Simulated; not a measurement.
# What a trial cell of MoIr₃ relaxes into

Level of theory: DFT PBE, scalar-relativistic, plane waves, PAW. Cutoff 420 eV, Γ-centred k mesh, Gaussian smearing, no spin polarisation in the final step.

The start puts MoIr₃ on the Li3N structure type (P6/mmm, No. 191), with Mo in place of N, Ir in place of Li, at a guessed volume.

```
Mo Ir
1.0
     4.00109    0.00000    0.00000
    -2.00054    3.46504    0.00000
     0.00000    0.00000    4.22273
Mo Ir
1 3
Direct
  0.00000 0.00000 0.00000
  0.00000 0.00000 0.50000
  0.33333 0.66667 0.00000
  0.66667 0.33333 0.00000
```

Cell and atoms relax at zero pressure; the relaxation can't lower the symmetry of the start. After a coarse first stage the cell is made exact in the group found at 0.06 Å.

Energies over the elements count from the elements' standard structures at the same level, with no empirical corrections.

(1) Describe the relaxed structure.

(2) What are its volume, energy, density and gap?

Results:

(1) It keeps P6/mmm (No. 191). The result has the Li3N structure. Conventional cell: a = 4.531 Å, c = 4.718 Å. Mo is coordinated by 2 Ir at 2.36 Å and 6 Ir at 2.62 Å; Ir on Wyckoff site b (1 atom of the primitive cell) has 2 Mo at 2.36 Å; Ir on Wyckoff site c (2 atoms of the primitive cell) has 3 Mo at 2.62 Å and 3 Ir at 2.62 Å.

```xyz
4
Lattice="4.5310 0.0000 0.0000 -2.2655 3.9239 0.0000 0.0000 0.0000 4.7185" Properties=species:S:1:pos:R:3 pbc="T T T"
Mo    0.0000    0.0000    0.0000
Ir    0.0000    0.0000    2.3592
Ir    0.0000    2.6160    0.0000
Ir    2.2655    1.3080    0.0000
```

(2) The volume per atom is 20.97 Å³. The density is 13.31 g/cm³ and the energy over the elements is 1.57 eV/atom. The gap on the 12×12×10 mesh is 0 eV (a metal).

The final run used a 12×12×10 mesh on its 4-atom cell and 0.10 eV smearing. The k mesh leaves about 4 meV/atom of noise in metals. Spin–orbit coupling is left out. Symmetry constrained the relaxation, so the result can be a saddle point.

Cost: 3 runs of about 1.6 core-minutes in all, on Arm Neoverse V2 (shared hosts).